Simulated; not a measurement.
A crystal relaxed with r2SCAN in a PAW code has space group Pmm2 (No. 25) and a = 3.582 Å, b = 7.181 Å, c = 5.070 Å.

```tsv
atom	site	x	y	z
P	1a	0.0000	0.0000	0.0078
B	1c	0.5000	0.0000	0.7956
Xx	2h	0.5000	0.7623	0.5002
B	2g	0.0000	0.7750	0.2332
Xx	1b	0.0000	0.5000	0.9959
B	1d	0.5000	0.5000	0.7338
```

With r2SCAN the valence top lies at Γ and the conduction bottom at Γ–Z (0.31 of the way from Γ), 0.62 eV higher; the smallest vertical gap, at Γ, is 0.64 eV. Least and direct gap differ so little that the kind isn't settled. The HSE06 gap is indirect, 1.08 eV (Γ to Γ–Z (0.31 of the way from Γ)), below the direct gap of 1.09 eV at Γ. Least and direct gap differ so little that the kind isn't settled. Meshes: r2SCAN 8×4×6, HSE06 4×2×4.

**Question.** Which element is Xx?
A. Sb
B. Ta
C. Nb
D. Bi

**Answer.** A. Xx is Sb: an ordered 8-atom cell of B₄Sb₃P on the zincblende lattice (Pmm2). P has 4 B at 1.98–2.09 Å; B has 2 P at 2.09 Å and 2 Sb at 2.27 Å; Sb has 4 B at 2.22–2.27 Å; B has 1 P at 1.98 Å and 3 Sb at 2.25–2.31 Å; Sb has 4 B at 2.23–2.31 Å; B has 4 Sb at 2.22–2.23 Å.

Values at 0 K without nuclear motion; spin polarisation is off, and the phase may be a hypothetical one.

Spin-orbit coupling is left out, which matters wherever the heavy atoms make up the band edges.

Where an edge lies off the special points, it is a point of the mesh or the k point where a search put PBE's edge or least direct gap, reused for the other functionals, whose own edges may lie a little apart.

The meshes of the hybrids are coarse, so their gaps aren't converged to the digits shown.

Timing: 6 timed runs behind this (inputs of 8 atoms) needed 18 to 94 s of wall time each (median 57 s), on 4 threads of Arm Neoverse V2. For example: PBE band structure, 18 s; r2SCAN single point, 23 s; PBE relaxation, 45 s; r2SCAN relaxation, 69 s; HSE06 single point, 92 s. The times give a sense of scale, and aren't a controlled comparison. The hosts were shared with other jobs. The program was a development build.
